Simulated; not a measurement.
## Relaxing chromium (dhcp)

Computed with an electronic-structure code, DFT, PBEsol, plane waves (420 eV) with PAW, scalar-relativistic. (PAW data from PBE, frozen cores regenerated.)

k-point mesh 14×14×4, Fermi-Dirac smearing 0.1 eV, no spin polarisation. Cell and atoms relax.

Starting structure:

```yaml
crystal:
  lattice:
    - [2.569259227, 0.0, 0.0]
    - [-1.2846296135, 2.2250437595, 0.0]
    - [0.0, 0.0, 8.3912006354]
  atoms:
    - { symbol: Cr, position: [0.0, 0.0, 0.0] }
    - { symbol: Cr, position: [0.0, 0.0, 0.5] }
    - { symbol: Cr, position: [0.3333333333, 0.6666666667, 0.25] }
    - { symbol: Cr, position: [0.6666666667, 0.3333333333, 0.75] }
hamiltonian:
  xc: pbesol
  pseudopotentials:
    kind: paw
    paw:
      Cr: "pseudopotentials/Cr.paw"
basis:
  ecutwfc: 420
  fft_grid_basis: typed
kpoints:
  mp_grid: { grid: [14, 14, 4], shift: [0, 0, 0] }
magnetization:
  spin_polarized: false
scf:
  occupations: { method: fermi_dirac, width: 0.1 }
relax:
  max_steps: 60
  f_tol: 0.01
  cell: {}
output:
  write_density: true
  write_potential: true
  elf: true
  volumetric_format: npy
```

Q: The pressure at the start is -10.4 GPa. By how much does the volume change?

A: From 11.99 to 11.48 Å³ per atom, -4.3 %. The final cell has a = 2.473 Å, c = 8.671 Å (c/a = 3.506).

Q: How much energy does the relaxation gain?

A: 35.0 meV per atom.

Spin polarisation is off here; a magnetic state may lie lower.

Run time: the PBEsol relaxation behind this (4 atoms in its input) took 25 s on 2 threads of Intel Xeon Platinum 8488C (Sapphire Rapids). Command: `dft run input.yaml --threads 2 --pin off --max-ram 5120MiB --backend cpu --events-out ev --progress --plain --runs-dir out`. The host was shared, so the time is rough. The program was a development build.
